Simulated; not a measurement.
Energy ranking of GaB₃Sb₄ structures

The calculation used DFT PBE, scalar-relativistic, plane waves, PAW. All cells share a 420 eV cutoff and Γ-centred k meshes spaced at most about 0.3 Å⁻¹ (about 0.25 or finer for metals, 2π included). No spin polarisation.

Energies over the elements count from the elements' standard structures at the same level, with no fitted energy shifts.

These are static total energies at zero pressure. Only the structures computed here compete, so a lower one can exist. For metals, differences of a few meV/atom aren't resolved. These runs have no spin–orbit coupling, which can matter for Sb. Kohn–Sham gaps at this level usually fall short of measured ones. The missing spin–orbit coupling can work the other way here.

Invented guesses were relaxed alike, and ends that match in structure were merged. ΔE counts from the first row. Coordination counts Sb atoms around B and Ga (those within 1.25 times the shortest such distance or 1.15 times the sum of covalent radii). The ends were matched against large subsets of the Crystallography Open Database and the Materials Project, so a missing match doesn't prove that a structure is unreported.

```
#                           reached from  type and space group  atoms  Å³/atom  coordination  ΔE (meV/atom)  gap on mesh (eV)  in databases
1  Ga and B ordered on zinc blende sites       I-42m (No. 121)      8     20.8     Ga 4, B 4              0              0.26      no match
2  Ga and B ordered on zinc blende sites       P-4m2 (No. 115)      8     20.9     Ga 4, B 4              5              0.00      no match
3     Ga and B ordered on wurtzite sites        P3m1 (No. 156)      8     20.8     Ga 4, B 4             35              0.00      no match
4  Ga and B ordered on zinc blende sites       P-43m (No. 215)      8     21.0     Ga 4, B 4             42              0.00      no match
5  Ga and B ordered on zinc blende sites         Amm2 (No. 38)      8     21.0     Ga 4, B 4             48              0.00      no match
```

The first two are tied within the noise. The first: Space group I-42m (No. 121), tetragonal, a = 5.515 Å, c = 10.958 Å. Around Ga lie 4 Sb at 2.58 Å; B on a site of symmetry -4 is surrounded by 4 Sb at 2.34 Å; B on a site of symmetry -42m is surrounded by 4 Sb at 2.29 Å; around Sb lie 3 B at 2.29–2.34 Å and 1 Ga at 2.58 Å. Its energy over the elements is +0.334 eV/atom. A positive value: parting into the elements would lower its energy. An observed structure of this formula, if there is one, may be missing.

Space group I-42m (No. 121). a = 5.515 Å, b = 5.515 Å, c = 10.958 Å, α = 90.00°, β = 90.00°, γ = 90.00°
```tsv
atom	site	symmetry	x	y	z
Ga	2a	-42m	0.0000	0.0000	0.0000
B	4d	-4..	0.0000	0.5000	0.2500
B	2b	-42m	0.5000	0.5000	0.0000
Sb	8i	..m	0.2273	0.7727	0.3672
```

The second: Space group P-4m2 (No. 115), tetragonal, a = 3.866 Å, c = 11.166 Å. Ga has 4 Sb at 2.58 Å; around B on a site of symmetry -4m2 lie 4 Sb at 2.32 Å; B on a site of symmetry 2mm is surrounded by 4 Sb at 2.32 Å; around Sb on its first site lie 4 B at 2.32 Å; 1 more site not described. Counting Sb atoms around B and Ga, the first and the second both have Ga 4, B 4. Cells relaxed within their symmetry can be saddle points.
